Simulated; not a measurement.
An input:

```yaml
crystal:
  lattice:
    - [3.4703936819, 0.0, 0.0]
    - [-1.7351968409, 3.0054490897, 0.0]
    - [0.0, 0.0, 5.6938209059]
  atoms:
    - { symbol: Yb, position: [0.3333333333, 0.6666666667, 0.25] }
    - { symbol: Yb, position: [0.6666666667, 0.3333333333, 0.75] }
hamiltonian:
  xc: pbesol
  pseudopotentials:
    kind: paw
    paw:
      Yb: "pseudopotentials/Yb.paw"
basis:
  ecutwfc: 420
  fft_grid_basis: typed
kpoints:
  mp_grid: { grid: [12, 12, 6], shift: [0, 0, 0] }
magnetization:
  spin_polarized: false
scf:
  occupations: { method: fermi_dirac, width: 0.1 }
  lower_state_search: "off"
output:
  stress: true
  write_density: true
  write_potential: true
  elf: true
  volumetric_format: npy
```

and its output:

```
Warning: the record states the generating functional pbe (its physics header spells it `PBE`), which answers neither for hamiltonian.xc's functional nor for the pbesol family's — results may be inconsistent (PPs are generated against a specific XC)
band count auto-derived: 30 (N_el = 48.0; filled up to band 24; 29 by the electrons, moments and atoms)
Engine: dft, aarch64-unknown-linux-gnu
Pseudopotentials: kind: paw
Pseudopotential: Yb, paw, valence charge 24, recommended cutoff 420 eV (normal) 
Functional definition: PBEsol
  exchange = pbesol_x
  correlation = pbesol_c
Crystal: 2 atoms, lattice volume = 59.387 Å³
Basis set: ecut = 420 eV, 1129 PW (Γ)
Bands: 30, of which v1, the nominal top of the filled ones, is band 24 counted from 1 (23 counted from 0)
Symmetry: 24 space group operations
Space group: P63/mmc (ITA 194), of the structure as read, at distance tolerance 3.9e-5 Å
k-points: 76 of 864
Non-local potential: Yb, projectors of the file, l = 0: 3, l = 1: 2, l = 2: 2, l = 3: 3
PAW form: soft (Blöchl's): semilocal exchange-correlation on the pseudo side does not see the compensation charge
PAW frozen core: Yb, regenerated for the run's functional, and the local potential with it (the file was generated under x = pbe(κ = 0.804, μ = 0.2195149727645171), c = pbe(β = 0.06672455060314922))
PAW one-centre angular grid: Yb, 590 points (default); XC on 64 Gauss nodes
Initial density: superposition of atomic densities (neutral atoms: chi_scale 0, normalization atom), corrected by the library's trained network
Initial wavefunctions: pseudopotential atomic-orbital guess
Functional: x = pbesol(κ = 0.804, μ = 0.12345679012345678), c = pbesol(β = 0.046)
SCF iter   1: F=—  HF=-27353.059887 eV  |F-HF|=—  |Δ(HF+E_count)|=         —  Δρ=6.44e-3  dr2=2.24e-2  ethr=1.77e-3  ⟨swp⟩=5.4  Hψ=9161  notcnv=0
SCF iter   2: F=—  HF=-27353.053369 eV  |F-HF|=—  |Δ(HF+E_count)|=   6.52e-3  Δρ=3.43e-3  dr2=6.78e-3  ethr=4.66e-5  ⟨swp⟩=2.0  Hψ=4458  notcnv=0
SCF iter   3: F=—  HF=-27353.052406 eV  |F-HF|=—  |Δ(HF+E_count)|=   9.63e-4  Δρ=3.06e-4  dr2=8.53e-5  ethr=1.41e-5  ⟨swp⟩=1.2  Hψ=2439  notcnv=0  defer=1
SCF iter   4: F=—  HF=-27353.052456 eV  |F-HF|=—  |Δ(HF+E_count)|=   5.01e-5  Δρ=2.12e-4  dr2=4.36e-5  ethr=1.78e-7  ⟨swp⟩=2.1  Hψ=4045  notcnv=0  defer=1
SCF iter   5: F=—  HF=-27353.052433 eV  |F-HF|=—  |Δ(HF+E_count)|=   2.32e-5  Δρ=2.82e-4  dr2=4.97e-5  ethr=9.08e-8  ⟨swp⟩=2.0  Hψ=4057  notcnv=0  defer=1
SCF iter   6: F=—  HF=-27353.052433 eV  |F-HF|=—  |Δ(HF+E_count)|=   2.27e-7  Δρ=1.21e-4  dr2=8.97e-6  ethr=9.08e-8  ⟨swp⟩=1.0  Hψ=2279  notcnv=0  defer=1
SCF iter   7: F=—  HF=-27353.052432 eV  |F-HF|=—  |Δ(HF+E_count)|=   1.62e-6  Δρ=1.89e-5  dr2=1.48e-7  ethr=1.87e-8  ⟨swp⟩=2.4  Hψ=4144  notcnv=0  defer=1
SCF iter   8: F=-27353.052431 eV  HF=-27353.052431 eV  |F-HF|=5.57e-8  |Δ(HF+E_count)|=   6.87e-7  Δρ=9.81e-6  dr2=6.20e-8  ethr=2.08e-10  ⟨swp⟩=13.1  Hψ=25111  notcnv=0
SCF 1 converged in 8 iterations: F = -27353.052431 eV  dr2 = 6.20e-8
SCF converged after 8 iterations
Free energy (F): -27353.052431 eV
Harris-Foulkes:  -27353.052431 eV  (|F-HF|=5.57e-8)
Internal energy: -27352.880956 eV  (E = F + TS)
E sigma→0 (E₀):  -27352.966694 eV
Entropy (-TS):   -0.171474 eV (-85.737 meV/atom)
Fermi energy:    13.023677 eV
--- Per-component energies (eV) ---
  E_band       = 110.484506
  E_kinetic    = 718.418123
  E_local      = -11745.988024  (includes V_loc(G=0)·N_el)
  E_nonlocal   = 1096.169297
  E_hartree    = 5105.728145
  E_xc         = -327.293766
  E_vxc        = -409.706365  (∫ρ·V_xc dr)
  E_paw        = -14466.306813  (= ΣΔE_a)
  E_vpaw       = 240.160049  (= ΣTr[D̂ρ^β])
  E_aug_tail   = 0.000005  (compensation charges beyond the density's cutoff)
  E_ewald      = -7735.866311
  E_core_change = 2.258388  (= ΣΔE_core)
  E_smearing   = -0.171474  (= −TS)
  E_closure    = -0.000000  (closes the sum)
  Σ components = -27353.052431   (vs F -27353.052431, Δ=0.00e0)
--- Stress (GPa, compression-positive) ---
        2.013600       0.000000      -0.000000
       -0.000000       2.013600       0.000000
       -0.000000       0.000000       2.092654
  P = ⅓ Tr σ = 2.0400 GPa (20.400 kbar)
--- Band table (eV; the first three rows and the last of 76) ---
  k-point 0: bands = ["-38.5233", "-38.4841", "-11.1841", "-10.6382", "-10.6382", "-10.5568", "-10.5568", "-10.5548", "7.4859", "10.9571", "12.3614", "12.3868", "12.4026", "12.4606", "12.4763", "12.4763", "12.5001", "12.5001", "12.5094", "12.5094", "12.5702", "12.5702", "12.5969", "12.6017", "13.9440", "15.9944", "16.0388", "16.0388", "16.7414", "16.7414"]
  k-point 1: bands = ["-38.5207", "-38.4867", "-11.1445", "-10.6328", "-10.6328", "-10.5997", "-10.5623", "-10.5623", "7.6830", "10.6952", "12.3537", "12.3738", "12.3988", "12.4649", "12.4649", "12.4651", "12.4953", "12.4953", "12.5203", "12.5203", "12.5808", "12.5808", "12.5972", "12.6013", "13.9822", "15.7849", "15.9667", "15.9667", "16.5899", "16.5899"]
  k-point 2: bands = ["-38.5135", "-38.4939", "-11.0345", "-10.7203", "-10.6180", "-10.6180", "-10.5773", "-10.5773", "8.2426", "9.9782", "12.3431", "12.3432", "12.4209", "12.4567", "12.4567", "12.4601", "12.4737", "12.4737", "12.5521", "12.5521", "12.5892", "12.5892", "12.5980", "12.6004", "14.2083", "15.2671", "15.9098", "15.9098", "16.2775", "16.2775"]
  k-point 75: bands = ["-38.4731", "-38.4731", "-11.0605", "-11.0605", "-10.9391", "-10.9391", "-10.6702", "-10.6702", "12.2857", "12.2857", "12.3797", "12.3797", "12.4455", "12.4455", "12.4617", "12.4617", "12.4823", "12.4823", "12.5091", "12.5091", "12.5551", "12.5551", "13.2369", "13.2369", "13.2576", "13.2576", "14.0250", "14.0250", "17.0701", "17.0701"]
```

Cost: the PBEsol equation of state behind this (2 atoms in its input) took 5.9 s (wall time) on 2 threads of Arm Neoverse V1. The host was shared with other jobs. The program was a development build.
